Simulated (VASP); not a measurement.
# PtSe2 in VASP: notebook

One slab, PtSe2, is run at these levels: PBE+D3(BJ), r2SCAN, LDA; tasks: band structure.

Program: VASP 6.6.1. These are calculated values, not measurements. Logs are shortened: lines on timing, memory, paths and dates and some standing lists are left out, and cuts for length are marked.

## (1) The slab as given

The cell holds a slab with vacuum, 3 atoms: a = 3.586 Å, b = 3.586 Å, c = 21.115 Å, α = 90.00°, β = 90.00°, γ = 120.00°.

The cell was built by a generator and needn't be a form met in nature.

## (2) Band structure, PBE+D3(BJ), spin-orbit coupling, no magnetisation

INCAR reads:

```
SYSTEM = PtSe2
ALGO = Normal
DIPOL = 0.5 0.5 0.500
EDIFF = 1E-6
ENCUT = 520
GGA = PE
GGA_COMPAT = .False.
IDIPOL = 3
ISIF = 2
ISMEAR = 0
IVDW = 12
LASPH = .True.
LCHARG = .False.
LDIPOL = .True.
LMAXMIX = 4
LNONCOLLINEAR = .True.
LORBIT = 11
LREAL = .False.
LSORBIT = .True.
LVACPOTAV = .True.
LVHAR = .True.
LWAVE = .False.
MAGMOM = 0 0 0 0 0 0 0 0 0
NBANDS = 37
NELM = 80
PREC = Accurate
SIGMA = 0.03
```

KPOINTS reads:

```
k-points
0
Gamma
  12 12 1
  0 0 0
```

POSCAR reads:

```
PtSe2                                   
1.0
    3.5855193899      0.0000000000      0.0000000000
   -1.7927596949      3.1051508771      0.0000000000
    0.0000000000      0.0000000000     21.1145639800
  Pt              Se            
     1     2
Direct
     0.0000000000000000    0.0000000000000000    0.5000000000000000
     0.3333333300000021    0.6666666699999979    0.5706010946721113
     0.3333333300000021    0.6666666699999979    0.4293989053278885
```

KPOINTS_OPT reads:

```
explicit points
67
Reciprocal
 0.0000000000  0.0000000000  0.0000000000 1
 0.0357142900  0.0000000000  0.0000000000 1
 0.0714285700  0.0000000000  0.0000000000 1
 0.1071428600  0.0000000000  0.0000000000 1
 0.1428571400  0.0000000000  0.0000000000 1
 0.1785714300  0.0000000000  0.0000000000 1
 0.2142857100  0.0000000000  0.0000000000 1
 0.2500000000  0.0000000000  0.0000000000 1
 0.2857142900  0.0000000000  0.0000000000 1
 0.3214285700  0.0000000000  0.0000000000 1
 0.3571428600  0.0000000000  0.0000000000 1
 0.3928571400  0.0000000000  0.0000000000 1
 0.4285714300  0.0000000000  0.0000000000 1
 0.4642857100  0.0000000000  0.0000000000 1
 0.5000000000  0.0000000000  0.0000000000 1
 0.4791666700  0.0416666700  0.0000000000 1
 0.4583333300  0.0833333300  0.0000000000 1
 0.4375000000  0.1250000000  0.0000000000 1
 0.4166666700  0.1666666700  0.0000000000 1
 0.3958333300  0.2083333300  0.0000000000 1
 0.3750000000  0.2500000000  0.0000000000 1
 0.3541666700  0.2916666700  0.0000000000 1
 0.3333333300  0.3333333300  0.0000000000 1
 0.3137254900  0.3137254900  0.0000000000 1
 0.2941176500  0.2941176500  0.0000000000 1
 0.2745098000  0.2745098000  0.0000000000 1
 0.2549019600  0.2549019600  0.0000000000 1
 0.2352941200  0.2352941200  0.0000000000 1
 0.2156862700  0.2156862700  0.0000000000 1
 0.1960784300  0.1960784300  0.0000000000 1
 0.1764705900  0.1764705900  0.0000000000 1
 0.1568627500  0.1568627500  0.0000000000 1
 0.1372549000  0.1372549000  0.0000000000 1
 0.1176470600  0.1176470600  0.0000000000 1
 0.0980392200  0.0980392200  0.0000000000 1
 0.0784313700  0.0784313700  0.0000000000 1
 0.0588235300  0.0588235300  0.0000000000 1
 0.0392156900  0.0392156900  0.0000000000 1
 0.0196078400  0.0196078400  0.0000000000 1
 0.0000000000  0.0000000000  0.0000000000 1
 0.0000000000  0.0000000000  0.0000000000 1
 0.0063360000 -0.0031680000  0.0000000000 1
-0.0063360000  0.0031680000  0.0000000000 1
 0.0184800100 -0.0092400100  0.0000000000 1
-0.0184800100  0.0092400100  0.0000000000 1
 0.0000000000  0.0054871400  0.0000000000 1
 0.0000000000 -0.0054871400  0.0000000000 1
 0.0000000000  0.0160041600  0.0000000000 1
 0.0000000000 -0.0160041600  0.0000000000 1
 0.5000000000  0.0000000000  0.0000000000 1
 0.5063360000 -0.0031680000  0.0000000000 1
 0.4936640000  0.0031680000  0.0000000000 1
 0.5184800100 -0.0092400100  0.0000000000 1
 0.4815199900  0.0092400100  0.0000000000 1
 0.5000000000  0.0054871400  0.0000000000 1
 0.5000000000 -0.0054871400  0.0000000000 1
 0.5000000000  0.0160041600  0.0000000000 1
 0.5000000000 -0.0160041600  0.0000000000 1
 0.3333333300  0.3333333300  0.0000000000 1
 0.3396693300  0.3301653300  0.0000000000 1
 0.3269973300  0.3365013300  0.0000000000 1
 0.3518133400  0.3240933200  0.0000000000 1
 0.3148533200  0.3425733400  0.0000000000 1
 0.3333333300  0.3388204700  0.0000000000 1
 0.3333333300  0.3278461900  0.0000000000 1
 0.3333333300  0.3493374900  0.0000000000 1
 0.3333333300  0.3173291700  0.0000000000 1
```

Potentials or basis: VASP PAW PBE potentials, release 64 (Pt, Se).

The run is started by

```bash
> cat potpaw_PBE.64/Pt/POTCAR potpaw_PBE.64/Se/POTCAR > POTCAR
> mpirun -np 1 vasp_ncl > vasp.out
```

OUTCAR:

```text
SYSTEM = PtSe2
   EDIFF = 1E-6
   ENCUT = 520
   GGA = PE
   ISIF = 2
   ISMEAR = 0
   IVDW = 12
   LASPH = .True.
   LNONCOLLINEAR = .True.
   LORBIT = 11
   LREAL = .False.
   LSORBIT = .True.
   NELM = 80
   PREC = Accurate
 IVDW          = 12

 ion  position               nearest neighbor table
   1  0.000  0.000  0.500-   2 2.55   3 2.55   2 2.55   3 2.55   2 2.55   3 2.55
   2  0.333  0.667  0.571-   1 2.55   1 2.55   1 2.55
   3  0.333  0.667  0.429-   1 2.55   1 2.55   1 2.55

  LATTYP: Found a hexagonal cell.
 ALAT       =     3.5855193899
 C/A-ratio  =     5.8888438979

  Lattice vectors:

 A1 = (   3.5855193899,   0.0000000000,   0.0000000000)
 A2 = (  -1.7927596949,   3.1051508771,   0.0000000000)
 A3 = (   0.0000000000,   0.0000000000,  21.1145639800)

Analysis of symmetry for initial positions (statically):
=====================================================================
 Subroutine PRICEL returns:
 Original cell was already a primitive cell.

 Routine SETGRP: Setting up the symmetry group for a
 hexagonal supercell.

 Subroutine GETGRP returns: Found 12 space group operations
 (whereof 12 operations were pure point group operations)
 out of a pool of 24 trial point group operations.

The static configuration has the point symmetry D_3h.

Analysis of symmetry for dynamics (positions and initial velocities):
=====================================================================
 Subroutine PRICEL returns:
 Original cell was already a primitive cell.

 Routine SETGRP: Setting up the symmetry group for a
 hexagonal supercell.

 Subroutine GETGRP returns: Found 12 space group operations
 (whereof 12 operations were pure point group operations)
 out of a pool of 24 trial point group operations.

The dynamic configuration has the point symmetry D_3h.

Analysis of structural, dynamic, and magnetic symmetry:
=====================================================================
 Subroutine PRICEL returns:
 Original cell was already a primitive cell.

 Routine SETGRP: Setting up the symmetry group for a
 hexagonal supercell.

 Subroutine GETGRP returns: Found 12 space group operations
 (whereof 12 operations were pure point group operations)
 out of a pool of 24 trial point group operations.

The overall configuration has the point symmetry D_3h.

 Subroutine INISYM returns: Found 12 space group operations
 (whereof 12 operations are pure point group operations),
 and found     1 'primitive' translations

----------------------------------------------------------------------------------------

                                     Primitive cell

  volume of cell :     235.0807

  direct lattice vectors                    reciprocal lattice vectors
     3.585519390  0.000000000  0.000000000     0.278899621  0.161022771  0.000000000
    -1.792759695  3.105150877  0.000000000     0.000000000  0.322045543  0.000000000
     0.000000000  0.000000000 21.114563980     0.000000000  0.000000000  0.047360675

  length of vectors
     3.585519390  3.585519390 21.114563980     0.322045543  0.322045543  0.047360675

  position of ions in fractional coordinates (direct lattice)
     0.000000000  0.000000000  0.500000000
     0.333333330  0.666666670  0.570601095
     0.333333330  0.666666670  0.429398905

  ion indices of the primitive-cell ions
   primitive index   ion index
                 1           1
                 2           2
                 3           3

----------------------------------------------------------------------------------------
[... 100 lines left out ...]
   LRPA    =     F    only Hartree local field effects (RPA)
 Gauss-broadening in eV      SIGMA  =   0.03
  energy-cutoff  :      520.00
  volume of cell :      235.08
 maximum number of plane-waves:     12778
   NGX = 13   NGY = 13   NGZ = 79

 number of electron      22.0000001 magnetization      -0.0000000     -0.0000000     -0.0000000

 number of electron      22.0000001 magnetization      -0.0000000      0.0000000     -0.0000000

 number of electron      22.0000001 magnetization      -0.0000000      0.0000000      0.0000000

 number of electron      22.0000001 magnetization       0.0000000      0.0000000      0.0000000

 dipolmoment           0.000000      0.000000     -0.000000 electrons x Angstroem

 Free energy of the ion-electron system (eV)
  ---------------------------------------------------
  ext. energy  EPLUGINS =         0.00000000
  ---------------------------------------------------
  free energy    TOTEN  =       -13.34948970 eV

  energy without entropy =      -13.34736384  energy(sigma->0) =      -13.34842677

 E-fermi :  -1.7913     XC(G=0):  -3.4380

 val. band max:       -1.7919155939   @ k =  -0.1667  -0.0833   0.0000
 cond. band min:      -1.7790141529   @ k =   0.2500   0.0833   0.0000
 fundamental gap:      0.0129014410
 Fermi energy:        -1.7913169246

 k-point     1 :       0.0000    0.0000    0.0000
  band No.  band energies     occupation
      1     -16.9528      1.00000
      2     -16.9528      1.00000
      3     -15.3856      1.00000
      4     -15.3856      1.00000
      5      -8.3360      1.00000
      6      -8.3360      1.00000
[... 877 lines left out ...]
     33       4.7414      0.00000
     34       4.9820      0.00000

 [... further k-points ...]

 [bands above 34 left out]

------------------------ aborting loop because EDIFF is reached ----------------------------------------

 Edisp (eV)   -0.92764

 E8    (eV) :    -0.4241

  FORCE on cell =-STRESS in cart. coord.  units (eV):
  Direction    XX          YY          ZZ          XY          YZ          ZX
  --------------------------------------------------------------------------------------
  -------------------------------------------------------------------------------------
  Total       0.03201     0.03201     0.23542     0.00000     0.00000    -0.00000
  in kB       0.21816     0.21816     1.60450     0.00000     0.00000    -0.00000
  external pressure =        0.68 kB  Pullay stress =        0.00 kB

 VOLUME and BASIS-vectors are now :
 -----------------------------------------------------------------------------
  energy-cutoff  :      520.00
  volume of cell :      235.08
      direct lattice vectors                 reciprocal lattice vectors
     3.585519390  0.000000000  0.000000000     0.278899621  0.161022771  0.000000000
    -1.792759695  3.105150877  0.000000000     0.000000000  0.322045543  0.000000000
     0.000000000  0.000000000 21.114563980     0.000000000  0.000000000  0.047360675

 POSITION                                       TOTAL-FORCE (eV/Angst)
 -----------------------------------------------------------------------------------
      0.00000      0.00000     10.55728        -0.000000      0.000000      0.000000
     -0.00000      2.07010     12.04799         0.000000      0.000000      0.084693
     -0.00000      2.07010      9.06657        -0.000000      0.000000     -0.084693
 -----------------------------------------------------------------------------------
    total drift:                                0.000012     -0.000007     -0.000000

  FREE ENERGIE OF THE ION-ELECTRON SYSTEM (eV)
  ---------------------------------------------------
  free  energy   TOTEN  =       -14.2771304661 eV

  energy  without entropy=      -14.2750046036  energy(sigma->0) =      -14.27606753

 vacuum level on the upper side and lower side of the slab         2.876         2.876

 Spin-Orbit-Coupling matrix elements

 Ion:    1  E_soc:     -0.7607244
 l=   1
     0.0000000    -0.0306526    -0.0312623
    -0.0306526     0.0000000    -0.0306526
    -0.0312623    -0.0306526     0.0000000
 l=   2
     0.0000000    -0.0238498     0.0000000    -0.0238498    -0.0488757
    -0.0238498     0.0000000    -0.0612588    -0.0210020    -0.0238498
     0.0000000    -0.0612588     0.0000000    -0.0612588     0.0000000
    -0.0238498    -0.0210020    -0.0612588     0.0000000    -0.0238498
    -0.0488757    -0.0238498     0.0000000    -0.0238498     0.0000000
 l=   3
     0.0000000     0.0000000     0.0000000     0.0000000     0.0000000     0.0000000     0.0000000
     0.0000000     0.0000000     0.0000000     0.0000000     0.0000000     0.0000000     0.0000000
     0.0000000     0.0000000     0.0000000     0.0000000     0.0000000     0.0000000     0.0000000
     0.0000000     0.0000000     0.0000000     0.0000000     0.0000000     0.0000000     0.0000000
[... 29 lines left out ...]
 l=   2
     0.0000000    -0.0000015     0.0000000    -0.0000015    -0.0000149
    -0.0000015     0.0000000    -0.0000147    -0.0000071    -0.0000015
     0.0000000    -0.0000147     0.0000000    -0.0000147     0.0000000
    -0.0000015    -0.0000071    -0.0000147     0.0000000    -0.0000015
    -0.0000149    -0.0000015     0.0000000    -0.0000015     0.0000000
 l=   3
     0.0000000     0.0000000     0.0000000     0.0000000     0.0000000     0.0000000     0.0000000
     0.0000000     0.0000000     0.0000000     0.0000000     0.0000000     0.0000000     0.0000000
     0.0000000     0.0000000     0.0000000     0.0000000     0.0000000     0.0000000     0.0000000
     0.0000000     0.0000000     0.0000000     0.0000000     0.0000000     0.0000000     0.0000000
     0.0000000     0.0000000     0.0000000     0.0000000     0.0000000     0.0000000     0.0000000
     0.0000000     0.0000000     0.0000000     0.0000000     0.0000000     0.0000000     0.0000000
     0.0000000     0.0000000     0.0000000     0.0000000     0.0000000     0.0000000     0.0000000

 total charge

# of ion       s       p       d       tot
------------------------------------------
    1        0.638   0.635   8.040   9.312
    2        1.494   2.176   0.060   3.730
    3        1.494   2.176   0.060   3.730
--------------------------------------------------
tot          3.626   4.987   8.159  16.772

 magnetization (x)

# of ion       s       p       d       tot
------------------------------------------
    1        0.000   0.000   0.000   0.000
    2       -0.000   0.000   0.000  -0.000
    3        0.000  -0.000   0.000  -0.000
--------------------------------------------------
tot         -0.000  -0.000   0.000  -0.000

 magnetization (y)

# of ion       s       p       d       tot
------------------------------------------
    1        0.000   0.000   0.000   0.000
    2        0.000   0.000   0.000   0.000
    3        0.000  -0.000   0.000  -0.000
--------------------------------------------------
tot          0.000   0.000   0.000   0.000

 magnetization (z)

# of ion       s       p       d       tot
------------------------------------------
    1       -0.000  -0.000   0.000   0.000
    2        0.000   0.000  -0.000   0.000
    3        0.000   0.000  -0.000   0.000
--------------------------------------------------
tot         -0.000   0.000   0.000   0.000
```

It took 21 min on 1 thread of Intel Xeon Platinum 8488C (Sapphire Rapids), shared host; peak memory 1.1 GiB.

Results:

- Free energy: -14.2771 eV
- Largest force: 0.085 eV/Å
- Valence electrons inside the program's atomic spheres: Pt 9.31; Se 3.73
- Dispersion energy per atom: -0.309 eV
- Work function of the upper face: 4.67 eV
- Work function of the lower face: 4.67 eV

Forces in eV/Å, atoms in the order of the input:
```
Pt   0.000  0.000  0.000
Se   0.000  0.000  0.085
Se   0.000  0.000 -0.085
```

## (3) Band structure, r2SCAN

INCAR reads:

```
SYSTEM = PtSe2
ALGO = All
AMIN = 0.01
DIPOL = 0.5 0.5 0.500
EDIFF = 1E-6
ENCUT = 520
IDIPOL = 3
ISIF = 2
ISMEAR = 0
LASPH = .True.
LCHARG = .False.
LDIPOL = .True.
LMAXMIX = 4
LMIXTAU = .True.
LREAL = .False.
LVACPOTAV = .True.
LVHAR = .True.
LWAVE = .False.
METAGGA = R2SCAN
NBANDS = 18
NELM = 120
PREC = Accurate
SIGMA = 0.03
```

KPOINTS is that of step 2.

POSCAR is that of step 2.

KPOINTS_OPT is that of step 2.

Potentials or basis: VASP PAW PBE potentials, release 64 (Pt, Se).

The run is started by

```bash
> cat potpaw_PBE.64/Pt/POTCAR potpaw_PBE.64/Se/POTCAR > POTCAR
> mpirun -np 1 vasp_std > vasp.out
```

Run time: 9.8 min. Hardware: 1 thread of Intel Xeon Platinum 8488C (Sapphire Rapids), shared host; peak memory 0.47 GiB.

Results (log left out):

```
Free energy                     : -79.9040 eV
Largest force                   : 0.108 eV/Å
Band gap along the path         : none (metal or under the smearing width)
Work function of the upper face : 4.83 eV
Work function of the lower face : 4.83 eV
```

Forces on the atoms (eV/Å):
```
Pt   0.000  0.000  0.000
Se   0.000  0.000 -0.108
Se   0.000  0.000  0.108
```

Levels at points of the mesh, in eV from the Fermi level:
| k point | band 7 | band 8 | band 9 | band 10 | band 11 | band 12 | band 13 | band 14 | band 15 | band 16 |
| --- | --- | --- | --- | --- | --- | --- | --- | --- | --- | --- |
| (0.00, 0.00, 0.00) | -4.51 | -2.82 | -1.78 | 0.64 | 0.64 | 0.84 | 0.84 | 3.25 | 4.72 | 4.82 |
| (0.50, 0.00, 0.00) | -3.60 | -3.14 | -2.90 | -2.15 | -1.64 | 1.13 | 1.44 | 3.32 | 6.30 | 6.51 |

Caveat: the PAW data sets were made with another functional, which shifts forces and pressure a little; spin-orbit coupling is left out, which moves the levels of the heavy elements.

(Part 1 of 2 ends here.)
